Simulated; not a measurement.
All numbers below come from DFT PBE, scalar-relativistic, plane waves, PAW. Settings: cutoff 420 eV, Γ-centred meshes spaced at most about 0.3 Å⁻¹, and about 0.25 Å⁻¹ or finer for metals (2π included), Gaussian smearing. Spin is collinear in cells that carry moments; the others ran without spin or lost their moments.

Each guess is relaxed in cell and atoms at zero pressure, on a coarse mesh first where it starts far from rest and then on a converged one. The steps can't lower the symmetry of the start, but it can rise. Energies are static (0 K, no zero-point motion).

Two unrelaxed guesses for AlVC4N4:

Guess 1. (collinear spin from parallel moments)

```cif
data_structure
_symmetry_space_group_name_H-M 'P-43m'
_symmetry_Int_Tables_number 215
_cell_length_a 5.8307
_cell_length_b 5.8307
_cell_length_c 5.8307
_cell_angle_alpha 90.000
_cell_angle_beta 90.000
_cell_angle_gamma 90.000
_cell_volume 198.22
loop_
_atom_site_label
_atom_site_type_symbol
_atom_site_symmetry_multiplicity
_atom_site_Wyckoff_symbol
_atom_site_fract_x
_atom_site_fract_y
_atom_site_fract_z
_atom_site_occupancy
Al1 Al 1 b 0.50000 0.50000 0.50000 1
V1 V 1 a 0.00000 0.00000 0.00000 1
C1 C 4 e 0.18982 0.18982 0.18982 1
N1 N 4 e 0.30567 0.30567 0.30567 1
```

Guess 2. (collinear spin from parallel moments)

```cif
data_structure
_symmetry_space_group_name_H-M 'P-43m'
_symmetry_Int_Tables_number 215
_cell_length_a 5.8341
_cell_length_b 5.8341
_cell_length_c 5.8341
_cell_angle_alpha 90.000
_cell_angle_beta 90.000
_cell_angle_gamma 90.000
_cell_volume 198.58
loop_
_atom_site_label
_atom_site_type_symbol
_atom_site_symmetry_multiplicity
_atom_site_Wyckoff_symbol
_atom_site_fract_x
_atom_site_fract_y
_atom_site_fract_z
_atom_site_occupancy
Al1 Al 1 a 0.00000 0.00000 0.00000 1
V1 V 1 b 0.50000 0.50000 0.50000 1
C1 C 4 e 0.18555 0.18555 0.18555 1
N1 N 4 e 0.30134 0.30134 0.30134 1
```

Problem. Do they relax into the same structure? If not, which is lower?

Solution. No. Guess 1 ends lower, by 72 meV/atom. Guess 1: P-43m at 19.8 Å³/atom → P-43m at 19.4 Å³/atom; Guess 2: P-43m at 19.9 Å³/atom → P-43m at 20.7 Å³/atom. The shortest distance is 1.19 Å (C–N) in the end of guess 1 and 1.18 Å (C–N) in the end of guess 2. End of guess 1. Conventional cell: a = 5.787 Å. Al has 4 N at 1.84 Å; around V lie 4 C at 1.99 Å; C is surrounded by 1 N at 1.19 Å and 1 V at 1.99 Å; N is surrounded by 1 C at 1.19 Å and 1 Al at 1.84 Å. End of guess 2. Conventional cell: a = 5.916 Å. Around Al lie 4 C at 1.96 Å; V is surrounded by 4 N at 1.98 Å; C has 1 N at 1.18 Å and 1 Al at 1.96 Å; N is surrounded by 1 C at 1.18 Å and 1 V at 1.98 Å.

Ends held by symmetry can be saddle points. Even the lowest of the cells shown lies +0.17 eV/atom against the elements. In such compounds of V a zero gap at this level may well be an artefact, since no Hubbard U is applied. The magnetic state reached may not be the lowest. Some structure types and database cells were kept out of the candidates from the start, so a known form may be missing.
